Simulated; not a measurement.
# AgBiS2 (I-III-VI2 or I-V-VI2 ordering on rocksalt lattice): optics runs under varied settings

Which of these optics inputs for AgBiS2 (I-III-VI2 or I-V-VI2 ordering on rocksalt lattice) end well? Each is run as it stands.

Method: plane waves, PAW; the settings change from run to run, as each input shows.

2 further runs of the same task are left out: 2 that didn't finish.

### Step 1. The structure to begin with

Symmetry: R-3m, No. 166, trigonal system. Conventional cell: a = 4.029 Å, b = 4.029 Å, c = 19.007 Å, α = 90.00°, β = 90.00°, γ = 120.00°. Around Ag (site symmetry -3m) lie 6 S at 2.79 Å. Bi (site symmetry -3m) has 6 S at 2.84 Å as nearest neighbours. S (site symmetry 3m) is surrounded by 3 Ag at 2.79 Å and 3 Bi at 2.84 Å.

Structure file:

```cif
data_structure
_symmetry_space_group_name_H-M 'R-3m:H'
_symmetry_Int_Tables_number 166
_cell_length_a 4.0288
_cell_length_b 4.0288
_cell_length_c 19.0069
_cell_angle_alpha 90.000
_cell_angle_beta 90.000
_cell_angle_gamma 120.000
_cell_volume 267.17
loop_
_atom_site_label
_atom_site_type_symbol
_atom_site_symmetry_multiplicity
_atom_site_Wyckoff_symbol
_atom_site_fract_x
_atom_site_fract_y
_atom_site_fract_z
_atom_site_occupancy
Ag1 Ag 3 a 0.00000 0.00000 0.00000 1
Bi1 Bi 3 b 0.66667 0.33333 0.83333 1
S1 S 6 c 0.33333 0.66667 0.91910 1
```

Cell and atoms come from an earlier r2SCAN relaxation. No run includes spin-orbit coupling, which matters for Bi.


### Step 2. Try 1

input.yaml

```yaml
crystal:
  lattice:
    - [2.0143866614, 1.1630066812, 6.3356286331]
    - [-2.0143866614, 1.1630066812, 6.3356286331]
    - [0.0, -2.3260133625, 6.335628633]
  atoms:
    - { symbol: Ag, position: [1.0, 0.0, 0.0] }
    - { symbol: Bi, position: [0.5, 0.5, 0.5] }
    - { symbol: S, position: [0.252430722, 0.252430722, 0.252430722] }
    - { symbol: S, position: [0.747569278, 0.747569278, 0.747569278] }
kpoints:
  mp_grid: { grid: [6, 6, 6] }
hamiltonian:
  xc: pbe
scf:
  occupations: { method: fixed }
output:
  optics:
    e_range: [0.5, 6]
    de: 0.2
    sigma: 0.4
    scissors: 1.5
    scheme: fermi_dirac
    kdotp_interpolation: false
```

Command:

```sh
$ dft run input.yaml --threads 4 --pin off --max-ram 3686MiB --backend cpu --events-out ev --progress --plain --runs-dir out
```

Output:

```text
Error: YAML parse error: error: line 24 column 26: unknown variant `false`, expected one of auto, on, off
  --> <input>:24:26
   |
22 |     scissors: 1.5
23 |     scheme: fermi_dirac
24 |     kdotp_interpolation: false
   |                          ^ unknown variant `false`, expected one of auto, on, off
25 | checkpoint: { write: ck, compress: false, write_wavefunctions: false, write_every: 100000 …
   |
```

Wall time 0.01 s (4 threads of Intel Xeon Platinum 8488C (Sapphire Rapids), shared host); peak memory 0.05 GiB.

What is wrong: The program refused the input. The key takes auto, on or off, not a YAML boolean. Fix: type off in place of false.

### Step 3. Try 2

input.yaml: that of step 2 with these lines changed.

```diff
@@ -11,5 +11,5 @@
 kpoints:
-  mp_grid: { grid: [6, 6, 6] }
+  mp_grid: { grid: [10, 10, 10] }
 hamiltonian:
-  xc: pbe
+  xc: lda
 scf:
@@ -18,6 +18,6 @@
   optics:
-    e_range: [0.5, 6]
-    de: 0.2
+    e_range: [0, 20]
+    de: 0.1
     sigma: 0.4
-    scissors: 1.5
+    scissors: 0
     scheme: fermi_dirac
```

Command:

```sh
$ dft run input.yaml --threads 4 --pin off --max-ram 3686MiB --backend cpu --events-out ev --progress --plain --runs-dir out
```

Output:

```text
Error: YAML parse error: error: line 24 column 26: unknown variant `false`, expected one of auto, on, off
  --> <input>:24:26
   |
22 |     scissors: 0
23 |     scheme: fermi_dirac
24 |     kdotp_interpolation: false
   |                          ^ unknown variant `false`, expected one of auto, on, off
25 | checkpoint: { write: ck, compress: false, write_wavefunctions: false, write_every: 100000 …
   |
```

Run time: 0.01 s. Hardware: 4 threads of Intel Xeon Platinum 8488C (Sapphire Rapids), shared host; peak memory 0.05 GiB.

What is wrong: Refused before any calculation. The key takes auto, on or off, not a YAML boolean. To mend it, type off in place of false.

### Step 4. How the runs ended

| try | settings | ended | fault | time |
| --- | --- | --- | --- | --- |
| 1 | PBE, 6×6×6, fermi-dirac width 0.4 eV, scissors 1.5 eV | refused | the key takes auto, on or off, not a YAML boolean | 0.01 s |
| 2 | LDA, 10×10×10, fermi-dirac width 0.4 eV, scissors 0 eV | refused | the key takes auto, on or off, not a YAML boolean | 0.01 s |

2 refused. No run passed without a fault or warning, so no result is quoted.
